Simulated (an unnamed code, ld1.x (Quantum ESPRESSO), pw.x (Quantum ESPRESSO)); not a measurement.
## From atom to crystal: TM potential for Sn

tin (Sn), norm-conserving Troullier–Martins (Kleinman–Bylander form), made with ld1.x (Quantum ESPRESSO) 7.5 (PBE, scalar-relativistic). Core [Kr], reference 4d10 5s2 5p2. Waves: 5p (bound): rc 2.60 bohr; 4d (bound): rc 1.55 bohr; 4f channel at 0.35 Ry: rc 2.65 bohr; 5s (bound): rc 1.55 bohr. Local part: the s channel. Core correction: none.

Atomic tests: cutoffs needed: 90 Ry and 140 Ry (the cutoffs (Ry, on a coarse ladder) from which the occupation-weighted sum of valence levels, in a spherical-Bessel basis at the reference potential, stays within 10 and 1 mRy of its value at 400 Ry); ghost test: no extra level below or beside the all-electron valence levels (p, d, f, s tested) (spherical-Bessel basis up to 400 Ry, 20 bohr box); largest excitation error: -222 meV (all-electron minus pseudo) for 4d9 5s2 5p3, out of 7 test configurations.

Crystal test: sc Sn in pw.x 7.5, no spin, 11³ k-points, Fermi–Dirac smearing 0.01 Ry, cutoffs 170/680 Ry. The lattice is a test structure that the element need not adopt, and mesh and smearing are coarse.

pw.x input:

```
&control
  calculation='scf', prefix='x', pseudo_dir='./', outdir='./tmp', tstress=.true., disk_io='low'
/
&system
  ibrav=0, nat=1, ntyp=1, ecutwfc=170, ecutrho=680, nbnd=15,
  occupations='smearing', smearing='fd', degauss=0.01
/
&electrons
  conv_thr=1e-09, mixing_beta=0.4, electron_maxstep=70
/
ATOMIC_SPECIES
Sn 1.0 Sn.UPF
CELL_PARAMETERS angstrom
  3.10204513 0.00000000 0.00000000
  0.00000000 3.10204513 0.00000000
  0.00000000 0.00000000 3.10204513
ATOMIC_POSITIONS crystal
Sn 0.0000 0.0000 0.0000
K_POINTS automatic
11 11 11 0 0 0
```

```bash
pw.x < Sn.scf.in > Sn.scf.out
```

Q: How does the run end?

A: It converges; the pressure is 0.07 GPa against -0.40 GPa from all-electron LAPW.  The log shows:

```
     lattice parameter (alat)  =       5.8620  a.u.
     unit-cell volume          =     201.4378 (a.u.)^3
     number of electrons       =        14.00
     number of Kohn-Sham states=           15
     kinetic-energy cutoff     =     170.0000  Ry
     charge density cutoff     =     680.0000  Ry
     scf convergence threshold =      1.0E-09
     Exchange-correlation= PBE
     number of k points=    56  Fermi-Dirac smearing, width (Ry)=  0.0100
     iteration #  1     ecut=   170.00 Ry     beta= 0.40
     total energy              =    -135.81648423 Ry
     estimated scf accuracy    <       0.00341206 Ry
     iteration #  2     ecut=   170.00 Ry     beta= 0.40
     total energy              =    -135.81672512 Ry
     estimated scf accuracy    <       0.00075321 Ry
     iteration #  3     ecut=   170.00 Ry     beta= 0.40
     total energy              =    -135.81683059 Ry
     estimated scf accuracy    <       0.00008431 Ry
     iteration #  4     ecut=   170.00 Ry     beta= 0.40
     total energy              =    -135.81683537 Ry
     estimated scf accuracy    <       0.00000027 Ry
     iteration #  5     ecut=   170.00 Ry     beta= 0.40
     total energy              =    -135.81683560 Ry
     estimated scf accuracy    <       0.00000003 Ry
     iteration #  6     ecut=   170.00 Ry     beta= 0.40
     total energy              =    -135.81683560 Ry
     estimated scf accuracy    <          1.7E-09 Ry
     iteration #  7     ecut=   170.00 Ry     beta= 0.40
     the Fermi energy is     9.3679 ev
!    total energy              =    -135.81683560 Ry
     estimated scf accuracy    <          5.7E-10 Ry
     smearing contrib. (-TS)   =      -0.00308886 Ry
     The total energy is F=E-TS. E is the sum of the following terms:
     one-electron contribution =     -63.01503398 Ry
     hartree contribution      =      38.66160934 Ry
     xc contribution           =     -16.59358473 Ry
     ewald contribution        =     -94.86673737 Ry
     convergence has been achieved in   7 iterations
          total   stress  (Ry/bohr**3)                   (kbar)     P=        0.68
```

One of the runs behind this needed 2.2 s of wall time on one thread of Arm Neoverse N1. The machine was shared, so the time is rough.
